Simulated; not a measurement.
# Polymorphs of CaSi2N3

Level of theory: DFT PBE, scalar-relativistic, plane waves, PAW. All cells share a 420 eV cutoff and Γ-centred k meshes spaced at most about 0.3 Å⁻¹ (about 0.25 or finer for metals, 2π included). Spin is collinear in cells that carry moments; the others ran without spin or lost their moments.

Formation energies are uncorrected and refer to the elements' standard structures at the same level (N₂ as a molecule).

All energies are static (0 K, no zero-point motion). Only the structures computed here compete, so a lower one can exist. In P6/mmm at 18.7 Å³/atom, R-3m, P6/mmm at 10.2 Å³/atom an odd number of electrons in the primitive cell allows no gap without spin; a larger cell or a magnetic state could open one. A magnetic state wasn't ruled out in cells without spin, among them P6/mmm at 18.7 Å³/atom, R-3m, P6/mmm at 10.2 Å³/atom. Another magnetic order may lie lower.

Invented guesses were relaxed alike, and ends that match in structure, energy and magnetic state were merged. ΔE counts from the first row. Coordination counts N atoms around Ca and Si (those within 1.25 times the shortest such distance or 1.15 times the sum of covalent radii, 1.27 where that leaves under three; the shortest distance is added where it exceeds 1.18 times the sum of covalent radii). The ends were matched against large subsets of the Crystallography Open Database and the Materials Project, so a missing match doesn't prove that a structure is unreported.

```
#           reached from  type and space group  atoms  Å³/atom           coordination  ΔE (meV/atom)  gap on mesh (eV)           moments  in databases
1            random cell      P6/mmm (No. 191)      6     18.7             Ca 6, Si 3              0              0.00              none      no match
2    Zr2VNi3 type (R-3m)        R-3m (No. 166)      6     19.0             Ca 6, Si 3            210              0.00              none      no match
3  DyB2Rh3 type (P6/mmm)      P6/mmm (No. 191)      6     10.2            Ca 12, Si 6            587              0.00              none      no match
4            random cell      P4/mmm (No. 123)      6     17.0             Ca 4, Si 1           1762              0.00  parallel, 0.7 μB      no match
5            random cell      P6/mmm (No. 191)      6     25.0  Ca 6, Si 6 from 3.9 Å           2788              0.00  parallel, 0.6 μB      no match
```

The lowest: Space group P6/mmm (No. 191), hexagonal, a = 5.657 Å, c = 4.058 Å. Around Ca lie 6 N at 2.83 Å and 6 Si at 3.27 Å; Si is surrounded by 3 N at 1.63 Å, 3 Ca at 3.27 Å and 3 Si at 3.27 Å; N has 2 Si at 1.63 Å, 2 Ca at 2.83 Å and 4 N at 2.83 Å. Its energy over the elements is −0.53 eV/atom. It lies below the elements, which doesn't yet make it stable against other compounds or structures. An observed structure of this formula, if there is one, may be missing.

```
CELL_PARAMETERS angstrom
5.65701 0.00000 0.00000
-2.82851 4.89912 0.00000
0.00000 0.00000 4.05819
ATOMIC_POSITIONS crystal
Ca 0.00000 0.00000 0.00000
Si 0.33333 0.66667 0.00000
Si 0.66667 0.33333 0.00000
N 0.50000 0.00000 0.00000
N 0.00000 0.50000 0.00000
N 0.50000 0.50000 0.00000
```

The second: Space group R-3m (No. 166), trigonal, a = 5.541 Å, c = 12.862 Å. Ca is surrounded by 2 Si at 2.65 Å and 6 N at 2.67 Å; around Si lie 3 N at 1.68 Å and 1 Ca at 2.65 Å; N is surrounded by 2 Si at 1.68 Å and 2 Ca at 2.67 Å. The shortest distance is 1.63 Å (Si–N) in the first and 1.68 Å (Si–N) in the second. Cells relaxed within their symmetry can be saddle points. Some candidate types were left out of the draw beforehand, so a known form may be missing.
